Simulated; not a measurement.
The cell of Sb2O is invented: species swapped into a database cell of Ta2H (C222, No. 21), with Sb on the Ta sites and O on the H sites. Its size is a rough estimate.

Space group C222 (No. 21). a = 4.089 Å, b = 5.636 Å, c = 5.655 Å, α = 90.00°, β = 90.00°, γ = 90.00°
```csv
atom,site,symmetry,x,y,z
Sb,4k,..2,0.2500,0.2500,0.2646
O,2a,222,0.0000,0.0000,0.0000
```

Method: DFT PBE, scalar-relativistic, plane waves, PAW. Cutoff 420 eV, Gaussian smearing, Γ-centred meshes. Cell and atoms relax first on a coarse mesh, the cell is then made exact in the group found at 0.06 to 0.08 Å, and last on a converged mesh; the steps can't lower the symmetry of their start. No spin polarisation.

A guess keeps its type if space group and coordination stay and the shape of the cell changes little (axis ratios within about 15 %, angles within 6°); the volume may change.

Question: Does this structure survive the relaxation?

Answer: It doesn't keep its type. The symmetry goes from C222 (No. 21) to P-4m2 (No. 115). The volume per atom shrinks by 2.8 %, from 21.7 to 21.1 Å³. The shortest distance goes from 2.30 Å (Sb–O) to 2.33 Å (Sb–O). Counting neighbours within 15 % of an atom's shortest distance, the start has O 4, Sb 2 and the end O 4, Sb 2. In detail, at the end Sb is surrounded by 2 O at 2.33 Å; O is surrounded by 4 Sb at 2.33 Å.

Space group P-4m2 (No. 115). a = 3.139 Å, b = 3.139 Å, c = 6.430 Å, α = 90.00°, β = 90.00°, γ = 90.00°
```json
{"atom": "Sb", "site": "2g", "symmetry": "2mm.", "x": "0.0000", "y": "0.5000", "z": "0.2676"}
{"atom": "O", "site": "1a", "symmetry": "-4m2", "x": "0.0000", "y": "0.0000", "z": "0.0000"}
```

The last run used a 12×12×6 mesh (in the run's order of axes) for its 3-atom cell and Gaussian smearing of 0.10 eV. Weakly bound directions are ill-defined at this level, which has no dispersion term. These runs have no spin–orbit coupling, which can matter for Sb. A structure relaxed within its symmetry needn't be a true minimum. Another cell of the same search, in P1, lies 84 meV/atom lower, so this cell isn't the stable form at this level.

Time and hardware: 3 of the runs behind this (PBE cell relaxation; inputs of 3 atoms) took 22 s to 4 min of wall time each, on one thread of AMD EPYC 9R45 (Zen 5). Launch command: `dft run input.yaml --threads 1 --pin off --max-ram 2560MiB --backend cpu --events-out ev --progress --plain --runs-dir out`. The hosts were shared, so the times are rough. The program was a development build.
